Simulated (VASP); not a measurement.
## VASP inputs for GaP (wurtzite)

INCAR

```
SIGMA = 0.02
LASPH = .TRUE.
LREAL = .FALSE.
GGA = PE
ENCUT = 520
NELM = 120
ISIF = 2
LWAVE = .FALSE.
ISMEAR = -1
NSW = 0
NBANDS = 26
EDIFF = 1E-7
IBRION = -1
PREC = Accurate
LCHARG = .FALSE.
```

KPOINTS

```
KPOINTS created by Atomic Simulation Environment
0
Gamma
12 12 4
0 0 0
```

KPOINTS_OPT

```
special points
6
Reciprocal
0.0000000000 0.0000000000 0.0000000000 1
0.5000000000 0.0000000000 0.0000000000 1
0.3333333333 0.3333333333 0.0000000000 1
0.0000000000 0.0000000000 0.5000000000 1
0.5000000000 0.0000000000 0.5000000000 1
0.3333333333 0.3333333333 0.5000000000 1
```

POSCAR

```
Ga P
 1.0000000000000000
     3.8421141809026653    0.0000000000000000   -0.0000000000000000
    -1.9210570904513327    3.3273684849021490    0.0000000000000000
    -0.0000000000000000    0.0000000000000000    6.3369870813489007
 Ga  P
   2   2
Cartesian
  0.0000000000000001  2.2182456566014324  0.0037439699053295
  1.9210570904513324  1.1091228283007162  3.1722375105797807
  0.0000000000000001  2.2182456566014324  2.3726261856005082
  1.9210570904513324  1.1091228283007162  5.5411197262749585
```

VASP ran with the recommended PBE PAW datasets (36 valence electrons in the cell).

Question: Estimate the main results of this run.

Answer: gap between bands v and c 1.37 eV; least direct gap 1.37 eV; pressure 2.4 GPa.

Band v is the last that the valence electrons fill when counted band by band, and c is the next. Levels in eV from the top of v:

| point | v−1 | v | c | c+1 |
| --- | --- | --- | --- | --- |
| Γ | 0.00 | 0.00 | 1.37 | 1.83 |
| M | -2.47 | -1.21 | 1.53 | 2.87 |
| K | -3.12 | -2.87 | 2.22 | 4.97 |
| A | -0.70 | -0.70 | 2.14 | 2.14 |
| L | -2.10 | -2.10 | 1.69 | 1.69 |
| H | -1.75 | -1.75 | 2.47 | 2.47 |

Cost: the PBE single point behind this (4 atoms in its input) needed 2.3 min (wall time) on one MPI rank of Intel Xeon Platinum 8488C. Command: `mpirun -np 1 vasp_std`. The host was shared with other jobs, which can slow a run.
